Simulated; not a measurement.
Level of theory: DFT PBE, scalar-relativistic, plane waves, PAW. All cells share a 420 eV cutoff and Γ-centred k meshes spaced at most about 0.3 Å⁻¹ (2π included). No spin polarisation.

Temperature and zero-point effects are left out.

Two relaxed structures of PdPt₃S₈:

A.

```
Pd Pt S
1.0
     7.14438    0.00000    0.00000
    -3.57219    6.18722    0.00000
     0.00000    0.00000    6.45994
Pd Pt S
1 3 8
Direct
  0.00000 0.00000 0.00000
  0.00000 0.50000 0.00000
  0.50000 0.50000 0.00000
  0.50000 0.00000 0.00000
  0.33333 0.66667 0.80951
  0.33424 0.16712 0.80951
  0.83288 0.66576 0.80951
  0.83288 0.16712 0.80951
  0.16712 0.83288 0.19048
  0.16712 0.33424 0.19048
  0.66576 0.83288 0.19048
  0.66667 0.33333 0.19049
```

B.

```
Pd Pt S
1.0
     3.57234    0.00000    0.00000
    -1.78617    3.09374    0.00000
     0.00000    0.00000   25.85165
Pd Pt S
1 3 8
Direct
  0.00000 0.00000 0.00000
  0.00000 0.00000 0.24838
  0.00000 0.00000 0.50000
  0.00000 0.00000 0.75162
  0.66667 0.33333 0.20081
  0.66667 0.33333 0.45242
  0.66667 0.33333 0.70404
  0.66667 0.33333 0.95244
  0.33333 0.66667 0.04756
  0.33333 0.66667 0.29596
  0.33333 0.66667 0.54758
  0.33333 0.66667 0.79919
```

Question: Which placement of the atoms is lower in energy, and by how much?

Answer: They are level within the accuracy (under 1 meV/atom apart). The two share one framework of sites and differ in which element sits where. A has Pd and Pt ordered on cadmium iodide sites, space group P-3m1 (No. 164), 23.8 Å³/atom and a gap of 1.09 eV on its mesh; B has Pd and Pt ordered on cadmium iodide sites, space group P-3m1 (No. 164), 23.8 Å³/atom and a gap of 1.10 eV. Counting S atoms around Pd and Pt (those within 1.25 times the shortest such distance or 1.15 times the sum of covalent radii, 1.27 where that leaves under three), A and B both have Pd 6, Pt 6. In A, around Pd lie 6 S at 2.41 Å; around Pt lie 6 S at 2.40 Å; around S on a site of symmetry 3m lie 3 Pt at 2.40 Å; 1 more site not described. In B, around Pd lie 6 S at 2.40 Å; around Pt on a site of symmetry 3m lie 6 S at 2.40 Å; around S on its first site lie 3 Pt at 2.40 Å; 4 more sites not described. Both come from invented guesses. Shaken at random and relaxed again, B came back. Checks on A: no imaginary mode at Γ (other wave vectors untested). Checks on B: no imaginary mode on a 2×2×1 q mesh.

No dispersion correction is applied, so the spacing and binding between layers, chains or molecules are poorly described (P-3m1 at 23.8 Å³/atom), and this can change margins and order among such cells. These runs have no spin–orbit coupling, which can matter for Pt. Kohn–Sham gaps at this level usually fall short of measured ones.
